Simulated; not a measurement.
Quadrupolar parameters in Mg3P2O8

The cell is a measured structure from the Crystallography Open Database (COD), its atoms then relaxed with PBE in this cell.

```
CELL_PARAMETERS angstrom
5.07100 0.00000 0.00000
0.00000 8.28200 0.00000
-4.53995 0.00000 7.57541
ATOMIC_POSITIONS crystal
Mg 0.48934 0.14283 0.39217
Mg 0.51066 0.64283 0.10783
Mg 0.51066 0.85717 0.60783
Mg 0.48934 0.35717 0.89217
Mg 0.50000 0.00000 0.00000
Mg 0.50000 0.50000 0.50000
P 0.83867 0.19478 0.80192
P 0.16133 0.69478 0.69808
P 0.16133 0.80522 0.19808
P 0.83867 0.30522 0.30192
O 0.76616 0.14489 0.94551
O 0.23384 0.64489 0.55449
O 0.23384 0.85511 0.05449
O 0.76616 0.35511 0.44551
O 0.18777 0.19786 0.87635
O 0.81223 0.69786 0.62365
O 0.81223 0.80214 0.12365
O 0.18777 0.30214 0.37635
O 0.68473 0.36438 0.74052
O 0.31527 0.86438 0.75948
O 0.31527 0.63562 0.25948
O 0.68473 0.13562 0.24052
O 0.69191 0.07450 0.64508
O 0.30809 0.57450 0.85492
O 0.30809 0.92550 0.35492
O 0.69191 0.42550 0.14508
```

Sites (sets of like atoms) are named by element and the number of their first atom in this list.

All values are calculated (DFT, r2SCAN, plane waves and PAW, scalar-relativistic, 500 eV cutoff, Γ-centred 5×3×3 k-points, Fermi–Dirac smearing 0.02 eV), not measured.

C_Q = eQV_zz/h, which is 24.18 MHz for Q = 1 b and V_zz = 10²¹ V/m²; η = (V_xx − V_yy)/V_zz.

²⁵Mg: I = 5/2, Q = 199.4 mb; O-17: I = 5/2, Q = -25.58 mb. Nuclear quadrupole moments: year-2017 set (Pyykkö).

Q: Give the quadrupolar parameters of the distinct sites.

A: 

```
site  atoms (order as listed)                                              first shell  V_zz (10²¹ V/m²)     η  C_Q (MHz)
 Mg1               1, 2, 3, 4                                       5 O at 1.97–2.15 Å              1.46  0.07       7.05
 Mg5                     5, 6                                       6 O at 2.04–2.15 Å             -1.15  0.20      -5.56
   P              7, 8, 9, 10                                       4 O at 1.54–1.56 Å             -1.14  0.42          –
 O11           11, 12, 13, 14                       1 P at 1.55 Å, 2 Mg at 2.04–2.15 Å              8.90  0.17      -5.51
 O15           15, 16, 17, 18                       1 P at 1.54 Å, 2 Mg at 1.97–2.15 Å              9.13  0.44      -5.65
 O19           19, 20, 21, 22  1 P at 1.56 Å, 2 Mg at 2.04–2.15 Å; also 1 Mg at 3.27 Å              9.14  0.24      -5.65
 O23           23, 24, 25, 26                       1 P at 1.55 Å, 2 Mg at 1.97–2.00 Å              9.03  0.40      -5.58
```

At O11, O15, O19 and O23 V_zz points along its shortest bond, to P (within 6°) in each case.

P has no stable isotope with a ground-state quadrupole moment in the table, so no C_Q is given.

The largest force is 0.5 eV/Å, so the atoms aren't at the calculated equilibrium and relaxing them would move these values.

The run took 1.9 min of wall time (1.9 min of CPU time) and 1.6 GiB at its peak, on 1 thread of Arm Neoverse V2 (aarch64; 8 cores open to the job, memory cap 3.0 GiB, no GPU), a shared host with a load of 0.7 a core.
